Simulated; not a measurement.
## Guessed and relaxed cells of Zr2Si4GePd

The guess for Zr2Si4GePd was made by a generator: species swapped into a database cell of K2SnHgSe4 (I-42m, No. 121), with Zr on the K sites, Ge on the Sn sites, Pd on the Hg sites and Si on the Se sites. The dimensions are guesses.

start:

Space group I-42m (No. 121). a = 6.687 Å, b = 6.687 Å, c = 5.795 Å, α = 90.00°, β = 90.00°, γ = 90.00°
| atom | site | symmetry | x | y | z |
| --- | --- | --- | --- | --- | --- |
| Zr | 4c | 222. | 0.0000 | 0.5000 | 0.0000 |
| Si | 8i | ..m | 0.8288 | 0.1712 | 0.7306 |
| Ge | 2b | -42m | 0.0000 | 0.0000 | 0.5000 |
| Pd | 2a | -42m | 0.0000 | 0.0000 | 0.0000 |

Theory: DFT PBE, scalar-relativistic, plane waves, PAW. Cutoff 420 eV, Gaussian smearing, Γ-centred meshes. Cell and atoms relax first on a coarse mesh, the cell is then made exact in the group found at 0.06 to 0.08 Å, and last on a converged mesh; the steps can't lower the symmetry of their start. No spin polarisation.

end:

Space group I-42m (No. 121). a = 5.966 Å, b = 5.966 Å, c = 7.460 Å, α = 90.00°, β = 90.00°, γ = 90.00°
```csv
atom,site,symmetry,x,y,z
Zr,4c,222.,0.0000,0.5000,0.0000
Si,8i,..m,0.7984,0.2016,0.7508
Ge,2b,-42m,0.0000,0.0000,0.5000
Pd,2a,-42m,0.0000,0.0000,0.0000
```

The symmetry stays I-42m (No. 121). The volume per atom grows by 2.5 %, from 16.2 to 16.6 Å³. The shortest distance goes from 2.10 Å (Si–Ge) to 2.52 Å (Si–Pd). The ratio c/a of the conventional cell changes by a factor of 1.44.

```
Volume per atom                          : 16.60 Å³
Density                                  : 5.93 g/cm³
Formation energy                         : −0.36 eV/atom
Gap on the 8×8×8 mesh of the 8-atom cell : 0 eV (a metal)
```

Energies over the elements count from the elements' standard structures at the same level, with no fitted energy shifts.

The last run used Gaussian smearing of 0.10 eV. Symmetry constrained the relaxation, so the result can be a saddle point. Another cell of the same search, in Pmmn, lies 29 meV/atom lower, so this cell isn't the stable form at this level.

Wall time of the runs, where recorded: PBE single point (8 atoms), 21 s on one thread; PBE cell relaxation (3 runs, 8 to 16 atoms), 68 s to 2.4 min each on 1 to 4 threads. They ran on Intel Xeon Platinum 8259CL (Skylake/Cascade Lake) or Intel Xeon Platinum 8488C (Sapphire Rapids). Launch command of the longest: `dft run input.yaml --threads 1 --pin off --max-ram 2560MiB --backend cpu --events-out ev --progress --plain --runs-dir out`. This isn't a like-for-like benchmark. The hosts were shared, and the program was a development build.
